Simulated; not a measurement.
A field-response calculation (clamped ions) of an ordered 8-atom cell of InGaN2 on the zincblende lattice (Pmn2_1) with a PAW code, at the level r2SCAN. The cell was relaxed beforehand with r2SCAN.

Input (YAML):
```yaml
crystal:
  lattice:
    - [3.339248937, 0.0, 0.0]
    - [0.0, 6.7623487099, 0.0]
    - [0.0, 0.0, 4.7263226982]
  atoms:
    - { symbol: Ga, position: [0.0, 0.6156239016, 0.0036496074] }
    - { symbol: "N", position: [0.5, 0.6050395627, 0.7742311391] }
    - { symbol: Ga, position: [0.5, 0.3843760984, 0.5036496074] }
    - { symbol: "N", position: [0.0, 0.3949604373, 0.2742311391] }
    - { symbol: In, position: [0.0, 0.1366622167, 0.0018060079] }
    - { symbol: "N", position: [0.5, 0.1415933483, 0.7203132456] }
    - { symbol: In, position: [0.5, 0.8633377833, 0.5018060079] }
    - { symbol: "N", position: [0.0, 0.8584066517, 0.2203132456] }
kpoints:
  mp_grid: { grid: [6, 4, 4] }
hamiltonian:
  xc: r2scan
scf:
  occupations: { method: fixed }
dielectric: {}
```

Command: `dft run input.yaml --threads 4 --pin off --max-ram 6451MiB --backend cpu --events-out ev --progress --plain --runs-dir out`. It took 4.3 min on 4 threads of Arm Neoverse V2, with other jobs on the host; peak host memory 2.6 GiB.

Problem. What will the output look like, and what does it show?

Solution. The output, standing remarks left out:
```
Functional definition: r2SCAN
Crystal: 8 atoms, lattice volume = 106.726 Å³
Basis set: ecut = 500 eV, 2701 PW (Γ)
Bands: 44, of which v1, the nominal top of the filled ones, is band 36 counted from 1 (35 counted from 0)
Symmetry: 4 space group operations
k-points: 52 of 96 (irreducible under 1 space group operation, time reversal used)
SCF iter   1: HF=-20345.918337 eV  Δρ=1.05e-2  dr2=5.62e-2
SCF iter   2: HF=-20346.026334 eV  Δρ=5.25e-3  dr2=1.93e-2
SCF iter   3: HF=-20346.024991 eV  Δρ=2.86e-3  dr2=4.02e-3
SCF iter   4: HF=-20346.024998 eV  Δρ=3.17e-4  dr2=9.03e-5
SCF iter   5: HF=-20346.025041 eV  Δρ=1.33e-4  dr2=1.58e-5
SCF iter   6: HF=-20346.025046 eV  Δρ=7.43e-5  dr2=6.77e-6
SCF iter   7: HF=-20346.025046 eV  Δρ=1.26e-5  dr2=1.60e-7
SCF iter   8: HF=-20346.025047 eV  Δρ=5.27e-6  dr2=3.50e-8
SCF iter   9: HF=-20346.025047 eV  Δρ=1.61e-6  dr2=2.11e-9
SCF iter  10: HF=-20346.025047 eV  Δρ=4.09e-7  dr2=1.35e-10
SCF iter  11: HF=-20346.025047 eV  Δρ=2.02e-7  dr2=2.39e-11
SCF 1 converged in 11 iterations: F = -20346.025047 eV  dr2 = 2.39e-11
SCF 1 converged in 5 iterations: F = -20345.845600 eV  dr2 = 4.69e-8
Free energy (F): -20346.025047 eV
Fermi energy:    9.560751 eV
--- Dielectric response (ions clamped): 3 representative field directions + reference, inside a basis on a mesh of 1120 k-points ---
  ε∞ (high-frequency dielectric tensor):
        7.058801     0.000000     0.000000
        0.000000     7.210160     0.000000
        0.000000     0.000000     7.019344
  Born effective charges Z* (e; rows j = field, columns β = displacement):
    site 0:
         2.77892    0.00000    0.00000
         0.00000    2.80407   -0.06737
         0.00000    0.25297    2.71811
    site 1:
        -2.93025    0.00000    0.00000
         0.00000   -2.74721   -0.15815
         0.00000   -0.12345   -2.85644
    site 2:
         2.77892    0.00000    0.00000
         0.00000    2.80407    0.06737
         0.00000   -0.25297    2.71811
    site 3:
        -2.93025    0.00000    0.00000
         0.00000   -2.74721    0.15815
         0.00000    0.12345   -2.85644
    site 4:
         2.85618    0.00000    0.00000
         0.00000    2.90050    0.06849
         0.00000   -0.19104    2.89501
    site 5:
        -2.70485    0.00000    0.00000
         0.00000   -2.95736    0.14571
         0.00000    0.11632   -2.75668
    site 6:
         2.85618    0.00000    0.00000
         0.00000    2.90050   -0.06849
         0.00000    0.19104    2.89501
    site 7:
        -2.70485    0.00000    0.00000
         0.00000   -2.95736   -0.14571
         0.00000   -0.11632   -2.75668
  ε∞ is read to err by 4.5e-2, Z* by 2.4e-2 e
```
Only the leading digits can be foreseen; the rest is this run's record.

The electronic dielectric tensor ε∞ is 7.06, 7.21 and 7.02 along x, y and z. Born charges, averaged over directions: Ga +2.77, N -2.84 to -2.81, In +2.88 e.

Computed, not measured; no magnetism was allowed, and whether the structure is a known phase isn't checked.
